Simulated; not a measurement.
## Two states of FeF2

```
CELL_PARAMETERS angstrom
4.87751 0.00000 0.00000
0.00000 4.87751 0.00000
0.00000 0.00000 3.20624
ATOMIC_POSITIONS crystal
Fe 0.00000 0.00000 0.00000
Fe 0.50000 0.50000 0.50000
F 0.30400 0.30400 0.00000
F 0.69600 0.69600 0.00000
F 0.80400 0.19600 0.50000
F 0.19600 0.80400 0.50000
```

Method: PBE, with U_eff = 3.13 eV on Fe d (all-electron-ortho-atomic projectors); PAW, plane waves to 420 eV, 5×5×7 Γ-centred mesh, fermi-dirac occupations (width 0.0437 eV), atoms fixed.

State A: Fe1 up, Fe2 down (collinear spin). State B: Fe1 up, Fe2 up (collinear spin).

**Question.** Compare the two self-consistent states.

**Answer.** State A is lower by 8.0 meV an atom at zero smearing.

| state | free energy (meV/atom) | largest moment in a small sphere (μB) | net moment (μB/cell) | gap on mesh (eV) | pressure (GPa) | largest force (eV/Å) |
| --- | --- | --- | --- | --- | --- | --- |
| A | 0.0 | 3.47 | 0.00 | 2.67 | 1.6 | 0.38 |
| B | 8.0 | 3.48 | 8.00 | 2.35 | 2.0 | 0.36 |

Origin: a known structure type with other elements, at an estimated volume, so it need not be a known compound. Caveats: gaps of Fe, Co and Ni magnets come out low on these datasets; an odd or shifted mesh can miss the band edges, so this level's true gap may be smaller.

Time and hardware: of two timed runs behind this (inputs of 6 atoms), the shorter took 70 s of wall time and the longer 90 s, on one thread (processor not recorded). The program was a development build.
